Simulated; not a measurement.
# InP: rattling a relaxed structure

The structure comes from a generated guess, relaxed at this level; another structure or a mixture of phases may lie lower.

All numbers below come from DFT PBE, scalar-relativistic, plane waves, PAW. Settings: cutoff 420 eV, Γ-centred mesh 12×12×4 on the computed 10-atom cell, Gaussian smearing of 0.10 eV; no spin polarisation.

The cell below (10 atoms, space group P-3m1 (No. 164)) is relaxed within its symmetry.

```
In P
1.0
     3.89609    0.00000    0.00000
    -1.94804    3.37411    0.00000
     0.00000    0.00000   16.27589
In P
5 5
Direct
  0.00000 0.00000 0.79561
  0.00000 0.00000 0.00000
  0.00000 0.00000 0.20439
  0.33333 0.66667 0.40196
  0.66667 0.33333 0.59804
  0.33333 0.66667 0.69909
  0.66667 0.33333 0.89915
  0.33333 0.66667 0.10085
  0.66667 0.33333 0.30091
  0.00000 0.00000 0.50000
```

For the test it was strained at random (σ = 1.5 % a component), the atoms were moved at random (σ = 0.15 Å), and all was relaxed again on a coarse 6×6×2 mesh (in the run’s order of axes) with 0.20 eV smearing, with no symmetry imposed.

Question: Does it come back?

Answer: It returns, within 1 meV/atom of the unmoved cell on that mesh and with the same symmetry when read at 0.1 Å (P1 at 0.01 Å, so small strains and shifts remain). No instability shows in this cell; modes of other wave vectors, which need another repeat, aren't tested.

Wall times with 10 atoms in the input, where recorded: PBE single point, 7.4 s; PBE cell relaxation (2 runs), 3 to 3.8 min each. They ran on one thread of Intel Xeon Platinum 8488C (Sapphire Rapids). Launch command: `dft run input.yaml --threads 1 --pin off --max-ram 2560MiB --backend cpu --events-out ev --progress --plain --runs-dir out`. Each time covers all that its run computed. The hosts were shared, and the program was a development build.
